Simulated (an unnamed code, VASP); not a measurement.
# Cross-check of SnSe between VASP and the unnamed code

One calculation is typed for both programs; each brings its own data sets and cutoff. How far apart do they land? The cell comes out of the VASP series on this material, whose earlier steps may have relaxed, scaled or displaced it; both programs get it as it stands.

Method: plane waves, with VASP 6.6.1 beside it; band structure at HSE06, in the unnamed code.

**1. Starting point**

Symmetry: Pnma, No. 62, orthorhombic system. The conventional cell has a = 11.639 Å, b = 4.177 Å, c = 4.464 Å, α = 90.00°, β = 90.00°, γ = 90.00°. Nearest to Sn lie 5 Se at 2.78 to 3.35 Å. Se has 5 Sn at 2.78 to 3.35 Å nearest. Farther neighbours and most contacts between anions are not listed.

**2. The unnamed code: band structure, HSE06**

The unnamed code runs on its default PAW (the set named soft_2) files.

Levels along a path test the potential and the projectors away from the mesh points.

input.yaml

```yaml
crystal:
  lattice:
    - [11.6393714403, 0.0, 0.0]
    - [0.0, 4.1772845642, 0.0]
    - [0.0, 0.0, 4.4635356242]
  atoms:
    - { symbol: Sn, position: [0.6184972477, 0.75, 0.3926841199] }
    - { symbol: Sn, position: [0.8815027523, 0.25, 0.8926841199] }
    - { symbol: Sn, position: [0.3815027523, 0.25, 0.6073158801] }
    - { symbol: Sn, position: [0.1184972477, 0.75, 0.1073158801] }
    - { symbol: Se, position: [0.144525617, 0.25, 0.5255879173] }
    - { symbol: Se, position: [0.644525617, 0.25, 0.9744120827] }
    - { symbol: Se, position: [0.355474383, 0.75, 0.0255879173] }
    - { symbol: Se, position: [0.855474383, 0.75, 0.4744120827] }
hamiltonian:
  xc: { exchange: pbe, correlation: pbe, exx: { coeff: 0.25, omega: 0.2 } }
  pseudopotentials: { kind: paw }
kpoints:
  mp_grid: { grid: [2, 4, 3] }
  band_path:
    path:
      - [0.0, 0.0, 0.0]
      - [0.0, 0.3, 0.0]
      - [0.0, 0.5, 0.0]
      - [0.0, 0.5, 0.5]
      - [0.0, 0.0, 0.4]
      - [0.0, 0.0, 0.3]
      - [0.1, 0.0, 0.0]
      - [0.5, 0.2, 0.0]
      - [0.5, 0.5, 0.2]
      - [0.5, 0.2, 0.5]
      - [0.5, 0.0, 0.2]
      - [0.4, 0.0, 0.5]
      - [0.1, 0.5, 0.0]
      - [0.5, 0.5, 0.5]
    npoints: 1
scf:
  occupations: { method: gaussian, width: 0.05 }
  n_extra_bands: 10
output:
  forces: true
  stress: true
  eigenvalues: true
```

Launch:

```sh
> dft run input.yaml --threads 4 --pin off --max-ram 9216MiB --backend cpu --events-out ev --progress --plain --runs-dir out
```

Numbers of over 12 decimals in the logs are rounded to 6 here.

Output:

```text
Warning: output.stress: scf.convergence.dr2_threshold = 1e-7 eV (the SCF's general default) is looser than the 8e-10 eV advised for a printed stress (1e-10 eV for each atom of the cell: 8). What an SCF threshold leaves in a stress goes as its square root, and in the free energy as the threshold itself, and one threshold admits the most on a small cell: [figures from the program's tests cut] Set scf.convergence.dr2_threshold to 8e-10 eV or tighter. The threshold is an SCF's pass mark: one that does not reach it within its budget of iterations ends unconverged, or closes short of it on a stop that the run arms, and scf.convergence.dr2_threshold's page says what that costs each kind of run
Warning: output.stress: scf.exx.energy_threshold = 1e-6 eV is looser than the 8e-8 eV advised for a stress under a hybrid functional (1e-8 eV for each atom of the cell: 8). Every SCF of the exchange loop can meet its threshold on dr2 while the loop round them stops early: no threshold on dr2 bounds what that leaves in the stress. Set scf.exx.energy_threshold to 8e-8 eV or tighter. The threshold is the loop's pass mark: a loop that does not reach it within its budget of cycles ends unconverged, and scf.exx.energy_threshold's page has the law
scf.n_extra_bands = 10 over 60 filled bands (N_el = 120.0): the run solves 70 bands
Engine: dft, aarch64-unknown-linux-gnu
Pseudopotentials: kind: paw
Pseudopotential: Sn, paw, valence charge 14, recommended cutoff 420 eV (normal), Sn.paw
Pseudopotential: Se, paw, valence charge 16, recommended cutoff 420 eV (normal), Se.paw
Functional definition: unnamed
  parameter a_1 = 0.25
  parameter omega_1 = 0.2/angstrom
  exchange = pbe_x + (-a_1)*pbe_x_sr(omega_1) + a_1*exact_x_sr(omega_1)
  correlation = pbe_c
Crystal: 8 atoms, lattice volume = 217.021 Å³
Basis set: ecut = 420 eV, 4249 PW (Γ), exchange–correlation on 160×60×60 points (8 copies of the dense FFT grid, shifted against one another)
Bands: 70, of which v1, the nominal top of the filled ones, is band 60 counted from 1 (59 counted from 0)
Symmetry: 8 space group operations
Space group: Pnma (ITA 62), of the structure as read, at distance tolerance 6.0e-5 Å
k-points: 12 of 24
Non-local potential: Sn, projectors of the file, l = 0: 2, l = 1: 2, l = 2: 2, l = 3: 2
Non-local potential: Se, projectors of the file, l = 0: 2, l = 1: 2, l = 2: 3, l = 3: 1
PAW form: soft (Blöchl's): semilocal exchange-correlation on the pseudo side does not see the compensation charge
PAW frozen core: Sn, regenerated for the run's functional, and the local potential with it (the file was generated under x = pbe(κ = 0.804, μ = 0.219515), c = pbe(β = 0.066725))
PAW frozen core: Se, regenerated for the run's functional, and the local potential with it (the file was generated under x = pbe(κ = 0.804, μ = 0.219515), c = pbe(β = 0.066725))
PAW one-centre angular grid: Sn, 590 points (default); XC on 64 Gauss nodes
PAW one-centre angular grid: Se, 590 points (default); XC on 64 Gauss nodes
Initial density: superposition of atomic densities (neutral atoms: chi_scale 0, normalization atom), corrected by the library's trained network
Initial wavefunctions: pseudopotential atomic-orbital guess
Functional: x = pbe(κ = 0.804, μ = 0.219515), c = pbe(β = 0.066725), warm-up for x = pbe(κ = 0.804, μ = 0.219515) + 0.25 (exact − pbe) at short range (hse, ω = 0.2 Å⁻¹), c = pbe(β = 0.066725)
SCF iter   1: F=—  HF=-45976.669261 eV  |F-HF|=—  |Δ(HF+E_count)|=         —  Δρ=1.44e-3  dr2=5.15e-3  ethr=1.77e-3  ⟨swp⟩=6.6  Hψ=3219  notcnv=0
preconditioner: auto → none  [insulator: Δε(μ)=0.629 eV  Ē_g=16.348 eV  σ=0.050 eV  W_gap=1.00  n_scr=56 (ndim 8)  ℏωp=22.5 eV  f_vac=0.002  D(μ)=0.00/eV (n_scr^D=0)]
SCF iter   2: F=—  HF=-45976.671343 eV  |F-HF|=—  |Δ(HF+E_count)|=   2.08e-3  Δρ=6.85e-4  dr2=1.30e-3  ethr=4.29e-6  ⟨swp⟩=4.2  Hψ=2762  notcnv=0
SCF iter   3: F=—  HF=-45976.671398 eV  |F-HF|=—  |Δ(HF+E_count)|=   5.57e-5  Δρ=3.43e-4  dr2=2.54e-4  ethr=1.08e-6  ⟨swp⟩=4.0  Hψ=2123  notcnv=0
SCF iter   4: F=—  HF=-45976.671496 eV  |F-HF|=—  |Δ(HF+E_count)|=   9.76e-5  Δρ=1.65e-4  dr2=4.16e-5  ethr=2.11e-7  ⟨swp⟩=3.0  Hψ=1752  notcnv=0
iter 5 solved again at ethr=3.07e-9 eV; its pass at ethr=3.47e-8 eV (dr2=3.68e-6 eV) is discarded
SCF iter   5: F=-45976.671534 eV  HF=-45976.671531 eV  |F-HF|=3.07e-6  |Δ(HF+E_count)|=   3.51e-5  Δρ=5.30e-5  dr2=3.29e-6  ethr=3.07e-9  ⟨swp⟩=4.0  Hψ=3898  notcnv=0
eigensolver tolerance schedule: the retry pair's looser diagonalisation over-reported the residual by 0.12 of it (diagonalisation noise at 0.13 of the residual, at the tolerance the schedule requests for it); recorded, not acted on — ethr = c·dr2/N_el stays at c = 1.0e-1
SCF 1 stopped early in 5 iterations: F = -45976.671534 eV  dr2 = 3.29e-6
  greatest PAW one-centre occupation: 1.000 electrons in one spin orbital (limit 2), on the Se atom at site 6 (counted from 0), in its partial waves of l = 2
Initial density: handed on by an earlier stage of this run
Initial wavefunctions: those handed on with the density
Functional: x = pbe(κ = 0.804, μ = 0.219515) + 0.25 (exact − pbe) at short range (hse, ω = 0.2 Å⁻¹), c = pbe(β = 0.066725)
[...]
Residual-converged pass: ⟨swp⟩=4.4  Hψ=2551  notcnv=0  max |occ|·‖R‖ = 6.6e-6 eV (tolerance 6.7e-6 eV)  dr2=4.52e-6  dr2_onsite=1.88e-7  max |Δocc| = 1.6e-55
hybrid outer 1: dexx = +3.257e-2 eV, tail = 3.50e-4 eV
Exchange kernel: α = 0.2500, screened, ω = 0.2000 Å⁻¹, Wigner–Seitz truncation, v(0) = 1108.9571 eV·Å³, q-mesh 2×4×3, nearest image of the exchange supercell L = 13.39 Å, pair-density grid 50×20×20, without the augmentation charges, whose exchange is taken in its separable form by FFT convolution over the k-point mesh (sized by the pseudopotential files, 80×30×30 at the most), smooth part of the exact exchange by density-matrix convolution
Frozen-core exchange: fock
SCF iter   1: F=—  HF=-45998.901335 eV  |F-HF|=—  |Δ(HF+E_count)|=         —  Δρ=4.65e-5  dr2=5.20e-6  ethr=1.46e-6  ⟨swp⟩=4.7  Hψ=1830  notcnv=0
preconditioner: auto → none  [insulator: Δε(μ)=1.060 eV  Ē_g=9.540 eV  σ=0.050 eV  W_gap=1.00  n_scr=56 (ndim 8)  ℏωp=15.9 eV  f_vac=0.002  D(μ)=0.00/eV (n_scr^D=0)]
SCF iter   2: F=—  HF=-45998.901344 eV  |F-HF|=—  |Δ(HF+E_count)|=   9.26e-6  Δρ=2.89e-5  dr2=1.77e-6  ethr=3.82e-9  ⟨swp⟩=5.0  Hψ=2934  notcnv=0
SCF iter   3: F=—  HF=-45998.901344 eV  |F-HF|=—  |Δ(HF+E_count)|=   3.32e-7  Δρ=1.17e-5  dr2=8.35e-7  ethr=9.66e-10  ⟨swp⟩=3.0  Hψ=1731  notcnv=0
SCF iter   4: F=—  HF=-45998.901348 eV  |F-HF|=—  |Δ(HF+E_count)|=   4.22e-6  Δρ=9.95e-6  dr2=3.98e-7  ethr=7.66e-11  ⟨swp⟩=5.0  Hψ=3360  notcnv=0
SCF iter   5: F=—  HF=-45998.901348 eV  |F-HF|=—  |Δ(HF+E_count)|=   1.20e-7  Δρ=2.06e-6  dr2=2.07e-8  ethr=7.66e-11  ⟨swp⟩=4.5  Hψ=2178  notcnv=0
SCF iter   6: F=—  HF=-45998.901348 eV  |F-HF|=—  |Δ(HF+E_count)|=   9.00e-8  Δρ=1.19e-6  dr2=5.91e-9  ethr=6.77e-12  ⟨swp⟩=5.0  Hψ=2439  notcnv=0
SCF iter   7: F=-45998.901348 eV  HF=-45998.901348 eV  |F-HF|=1.82e-10  |Δ(HF+E_count)|=   1.83e-9  Δρ=2.61e-7  dr2=1.33e-9  ethr=4.21e-12  ⟨swp⟩=3.2  Hψ=1664  notcnv=0
SCF 3 converged in 7 iterations: F = -45998.901348 eV  dr2 = 1.33e-9
  Residual-converged pass: ⟨swp⟩=3.6  Hψ=2150  notcnv=0  max |occ|·‖R‖ = 8.6e-7 eV (tolerance 8.9e-7 eV)  dr2=1.28e-9  dr2_onsite=1.02e-11  max |Δocc| = 1.8e-58
  greatest PAW one-centre occupation: 1.000 electrons in one spin orbital (limit 2), on the Se atom at site 7 (counted from 0), in its partial waves of l = 2
hybrid outer 2: dexx = +4.252e-6 eV, tail = 1.41e-7 eV, Δε = 2.91e-3 eV (about 1.10e-4 eV left of the loop's levels), ΔF = 1.74e-2 eV/Å (tail 3.05e-3)
Exchange kernel: α = 0.2500, screened, ω = 0.2000 Å⁻¹, Wigner–Seitz truncation, v(0) = 1108.9571 eV·Å³, q-mesh 2×4×3, nearest image of the exchange supercell L = 13.39 Å, pair-density grid 50×20×20, without the augmentation charges, whose exchange is taken in its separable form by FFT convolution over the k-point mesh (sized by the pseudopotential files, 80×30×30 at the most), smooth part of the exact exchange by density-matrix convolution
Frozen-core exchange: fock
SCF iter   1: F=—  HF=-45998.901347 eV  |F-HF|=—  |Δ(HF+E_count)|=         —  Δρ=1.34e-6  dr2=3.92e-9  ethr=5.88e-10  ⟨swp⟩=6.2  Hψ=2073  notcnv=0
preconditioner: auto → none  [insulator: Δε(μ)=1.061 eV  Ē_g=9.541 eV  σ=0.050 eV  W_gap=1.00  n_scr=56 (ndim 8)  ℏωp=15.9 eV  f_vac=0.002  D(μ)=0.00/eV (n_scr^D=0)]
SCF iter   2: F=-45998.901347 eV  HF=-45998.901347 eV  |F-HF|=1.60e-10  |Δ(HF+E_count)|=   1.32e-9  Δρ=3.67e-7  dr2=1.21e-9  ethr=2.41e-12  ⟨swp⟩=4.3  Hψ=2799  notcnv=0
SCF 4 converged in 2 iterations: F = -45998.901347 eV  dr2 = 1.21e-9
  Residual-converged pass: ⟨swp⟩=2.4  Hψ=1507  notcnv=0  max |occ|·‖R‖ = 9.7e-7 eV (tolerance 1.1e-6 eV)  dr2=1.21e-9  dr2_onsite=1.79e-10  max |Δocc| = 2.0e-60
hybrid outer 3: dexx = +3.336e-9 eV, tail = 2.90e-9 eV, Δε = 3.91e-5 eV (about 7.78e-6 eV left of the loop's levels), ΔF = 1.38e-4 eV/Å (tail 4.37e-4)
NSCF: frozen V_eff on 14 k-points
hybrid SCF converged: 3 outer / 16 inner (+5 warm-up), last move |dexx| = 3.34e-9 eV, tail = 2.90e-9 eV
Stability not checked: this state was not tested for a lower state beside it, because the functional holds exact exchange (a hybrid, or Hartree-Fock), whose exchange loop this test does not read (fock_operator; see scf.lower_state_search)
Free energy (F): -45998.901347 eV
Frozen-core exchange: fock
Harris-Foulkes:  -45998.901347 eV  (|F-HF|=1.60e-10)
Internal energy: -45998.901347 eV  (E = F + TS)
E sigma→0 (E₀):  -45998.901347 eV
Fermi energy:    9.019620 eV
--- Per-component energies (eV) ---
  E_band       = -2207.127912
  E_kinetic    = 1208.574905
  E_local      = -13354.151167  (includes V_loc(G=0)·N_el)
  E_nonlocal   = -2520.233820
  E_hartree    = 7034.755674
  E_xc         = -1536.569760
  E_vxc        = -622.100718  (∫ρ·V_xc dr)
  E_exx        = -419.276651  (= α·E_x^exact, valence–valence)
  E_paw        = -24189.857027  (= ΣΔE_a)
  E_vpaw       = -150.173502  (= ΣTr[D̂ρ^β])
  E_aug_tail   = -0.002382  (compensation charges beyond the density's cutoff)
  E_ewald      = -12218.896388
  E_core_change = -3.244731  (= ΣΔE_core)
  E_smearing   = -0.000000  (= −TS)
  E_closure    = -0.000000  (closes the sum)
  Σ components = -45998.901347   (vs F -45998.901347, Δ=0.00e0)
--- Forces (eV/Å), atoms counted from 1 ---
  atom   1  Sn     0.19309169     0.00000000    -0.16547035
  atom   2  Sn    -0.19309169     0.00000000    -0.16547035
  atom   3  Sn    -0.19309169    -0.00000000     0.16547035
  atom   4  Sn     0.19309169    -0.00000000     0.16547035
  atom   5  Se     0.04745573     0.00000000    -0.17892762
  atom   6  Se     0.04745573    -0.00000000     0.17892762
  atom   7  Se    -0.04745573     0.00000000    -0.17892762
  atom   8  Se    -0.04745573    -0.00000000     0.17892762
  max |Σ_I F_I| component: 2.78e-17 eV/Å
--- Stress (GPa, compression-positive) ---
       -0.205714       0.000000       0.000000
        0.000000      -0.679076      -0.000000
        0.000000      -0.000000      -0.736914
  P = ⅓ Tr σ = -0.5406 GPa (-5.406 kbar)
--- Band table (eV; the first three rows and the last of 12) ---
  k-point 0: bands = [... 56 lower, 6.6659, 7.0754, 7.6793, 7.8613, 9.5493, 11.9854, 12.1086, 12.1260, ... 6 higher]
  k-point 1: bands = [... 56 lower, 7.1810, 7.7715, 7.9906, 8.4883, 9.8381, 10.3140, 10.5388, 10.7939, ... 6 higher]
  k-point 2: bands = [... 56 lower, 6.8284, 7.5700, 7.6611, 8.1327, 9.9628, 10.0257, 11.3789, 11.4988, ... 6 higher]
  k-point 11: bands = [... 56 lower, 6.6746, 6.6746, 6.6746, 6.6746, 11.5956, 11.5956, 11.5956, 11.5956, ... 6 higher]
```

It took 4.1 min on 4 threads of Arm Neoverse V1, shared host; peak memory 3.5 GiB.

(Continued in part 2 of 2.)

[Lines on the potential files, build, host, timing and source positions are cut from VASP's logs without a mark.]

[Logs are printed without paths, hosts, clocks, repeated set-up lines and the standing remarks that a program may print on its own settings, such as how far it seeks lower states.]

[Hosts, paths, dates, database ids (printed as entryN), source tags and the programs' standing remarks are cut or masked in the printed files.]
